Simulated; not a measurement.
Is this Al₄Ni₃Pd stable against decomposition?

Theory: DFT PBE, scalar-relativistic, plane waves, PAW. Settings: cutoff 420 eV, Γ-centred meshes spaced at most about 0.3 Å⁻¹, and about 0.25 Å⁻¹ or finer for metals (2π included), Gaussian smearing. No spin polarisation.

The zero of energy is the elements' standard structures at the same level; no fitted shifts are applied.

Temperature and zero-point effects are left out. The k mesh leaves some 4 meV/atom of noise in the energy of each metallic cell.

The competitors are the elements and 15 reference phases of this chemical system (from databases or known types, among them Al21Pd8, Al2Pd, Al3Ni, Al3Ni2, Al3Ni5, Al3Pd2, Al3Pd5, Al4Ni3), relaxed at the same level; other known phases may be missing.

The candidate was reached from: Ni/Pd ordered on a cell of AlPd.

```cif
data_structure
_symmetry_space_group_name_H-M 'P4/mmm'
_symmetry_Int_Tables_number 123
_cell_length_a 2.9257
_cell_length_b 2.9257
_cell_length_c 11.8975
_cell_angle_alpha 90.000
_cell_angle_beta 90.000
_cell_angle_gamma 90.000
_cell_volume 101.84
loop_
_atom_site_label
_atom_site_type_symbol
_atom_site_symmetry_multiplicity
_atom_site_Wyckoff_symbol
_atom_site_fract_x
_atom_site_fract_y
_atom_site_fract_z
_atom_site_occupancy
Al1 Al 2 g 0.00000 0.00000 0.85977 1
Al2 Al 2 g 0.00000 0.00000 0.37990 1
Ni1 Ni 2 h 0.50000 0.50000 0.26026 1
Ni2 Ni 1 d 0.50000 0.50000 0.50000 1
Pd1 Pd 1 c 0.50000 0.50000 0.00000 1
```

**Question.** Where does it stand against these competitors?

**Answer.** Not stable. Its formation energy is -0.698 eV/atom. The lowest competing mixture at this composition is this:

| phase | space group | source | share of atoms | ΔE_f (eV/atom) |
| --- | --- | --- | --- | --- |
| AlNi | P4/mmm (No. 123) | Materials Project | 0.7500 | -0.653 |
| AlPd | P2_13 (No. 198) | Materials Project | 0.2500 | -0.901 |

The mixture lies at -0.715 eV/atom, and the candidate lies 17 meV/atom above it. The candidate matches no cell in the subsets of the Crystallography Open Database and the Materials Project at hand. Such a margin is small enough for a metastable phase. Checks: no imaginary mode at Γ (other wave vectors untested).
